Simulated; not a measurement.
**TiZn7O8: constraining the magnetisation**

TiZn7O8 is taken as a cell of a measured crystal with one cation replaced (not relaxed), 16 atoms in the cell. One Zn of COD entry 1011258 is replaced by Ti, with no charge compensation. Forces or pressure are large, so the cell is far from its computed equilibrium.

```xyz
16
Lattice="6.4400 0.0000 0.0000 -3.2200 5.5772 0.0000 0.0000 0.0000 5.2000" Properties=species:S:1:pos:R:3 pbc="T T T"
Zn    0.0000    1.8591    0.0000
Ti   -1.6100    4.6477    0.0000
Zn    3.2200    1.8591    0.0000
Zn    1.6100    4.6477    0.0000
Zn    1.6100    0.9295    2.6000
Zn    0.0000    3.7181    2.6000
Zn    4.8300    0.9295    2.6000
Zn    3.2200    3.7181    2.6000
O     0.0000    1.8591    1.9500
O    -1.6100    4.6477    1.9500
O     3.2200    1.8591    1.9500
O     1.6100    4.6477    1.9500
O     1.6100    0.9295    4.5500
O     0.0000    3.7181    4.5500
O     4.8300    0.9295    4.5500
O     3.2200    3.7181    4.5500
```

Atoms are numbered from 1 in the order listed.

Method: DFT, PBE+U, PAW, plane waves, scalar-relativistic in a development build ahead of 0.2.0.

```json
{
  "Hubbard term (Dudarev form)": "U − J = 4.1 eV on Ti d, on Löwdin-orthonormalised all-electron atomic orbitals",
  "Plane-wave cutoff": "420 eV",
  "k-point mesh": "2×2×2 (Γ-centred)",
  "Occupations": "Fermi–Dirac smearing, 0.05 eV",
  "Valence electrons": "144"
}
```

Moments by site are taken inside atomic spheres; the rest lies between them.

A static U favours moments and orbital order; the result depends on U and need not be the measured state.

The mesh is coarse, so energy differences (and at times their sign) aren't converged.

The total moment of the cell is held fixed (separate Fermi levels for the two spins), shared at the start among the Ti atoms with one sign; no search for lower states follows. F is the free energy per cell, and F(lowest) that of the lowest run, the runs with a free moment included. A row is the solution that its start led to, not a proven minimum at that M. The run at M = 0 starts without moments and gives the spin-unpolarised solution. The cell holds one magnetic atom, so only parallel order fits; orders in a larger cell may lie lower. The program warns that the SCF threshold is loose for stress, so pressures can be off by 0.1 GPa or more.

The run at M = 1.26 μB took 4.3 s on 4 threads of Arm Neoverse V1, with other jobs on the host, peak memory 0.69 GiB.

| fixed M (μB/cell) | F − F(lowest) (meV/cell) | moments of Ti2 (μB) | absolute moment (μB) | pressure (GPa) |
| --- | --- | --- | --- | --- |
| 0.00 | 1480 | 0.00 | 0.00 | 12.5 |
| 0.31 | 760 | 0.75 | 1.83 | 12.8 |
| 0.63 | 539 | 0.85 | 1.82 | 12.9 |
| 0.94 | 346 | 0.93 | 1.81 | 12.9 |
| 1.26 | 177 | 1.01 | 1.79 | 12.9 |
| 1.57 | 51 | 1.08 | 1.79 | 13.0 |
| 1.89 | 112 | 1.15 | 1.97 | 13.0 |
| 2.20 | 518 | 1.22 | 2.25 | 13.3 |
| 2.52 | 1059 | 1.23 | 2.55 | 13.7 |

The lowest fixed-moment run is the one at M = 1.57 μB (51 meV). With the constraint released: “usual moment scaled by 0.1, free total moment [Ti2 0.10 μB]” ends at 1.75 μB, 0 meV; “usual moment, free total moment [Ti2 1.00 μB]” ends at 1.75 μB, 0 meV. At M = 0.31, 0.63, 0.94 μB the absolute moment far exceeds M, as opposite spins partly cancel within or between atoms, so the M = 0 row needn't join the others.
